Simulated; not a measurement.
## Structures of Pb3S: which is lowest?

Plane-wave DFT with scalar-relativistic PAW potentials, cutoff 420 eV, Γ-centred meshes chosen by cell and gap, Gaussian smearing with energies taken to zero width. Every cell was relaxed (cell and atoms) in a run of its own, within the symmetry of its start. Functional: PBE.

Relaxed structures (starts from databases or built by putting these elements on another compound's sites):
A. I4/mmm, 4 atoms in the computed cell, a = 4.573 Å, c = 10.937 Å; sites (symmetry × multiplicity) Pb -4m2 × 4 + 4/mmm × 2, S 4/mmm × 2; start: built
B. Fm-3m, 4 atoms in the computed cell, a = 7.643 Å; sites (symmetry × multiplicity) Pb -43m × 8 + m-3m × 4, S m-3m × 4; start: built

Problem. Rank them by energy. Could pressure change the order?

Solution.
| structure | group | E − E(lowest) (meV/atom) | V (Å³/atom) | gap on mesh (eV) |
| --- | --- | --- | --- | --- |
| A | I4/mmm | 0.0 | 28.59 | 0.00 |
| B | Fm-3m | 44 | 27.91 | 0.00 |

A is lowest, 44 meV/atom under B. The two lowest differ in volume by under 3 %, too little for a first-order estimate of what pressure does to that pair (other pairs aren't weighed here); with rigid cells even 3 % in favour of the higher one would need about 8 GPa. Other structures may lie lower than all of these, and vibrations aren't counted.

Spin-orbit coupling is left out, which matters for the bands of heavy elements. For Tl, Pb and Bi spin-orbit coupling shifts energies too.

Timing: of two timed runs behind this (PBE cell relaxation; inputs of 4 atoms), the shorter took 23 s of wall time and the longer 2 min, on one thread of Intel Xeon 6975P-C (Granite Rapids). Launch command: `dft run input.yaml --threads 1 --pin off --max-ram 2560MiB --backend cpu --events-out ev --progress --plain --runs-dir out`. The hosts were shared, so the times are rough. The program was a development build.
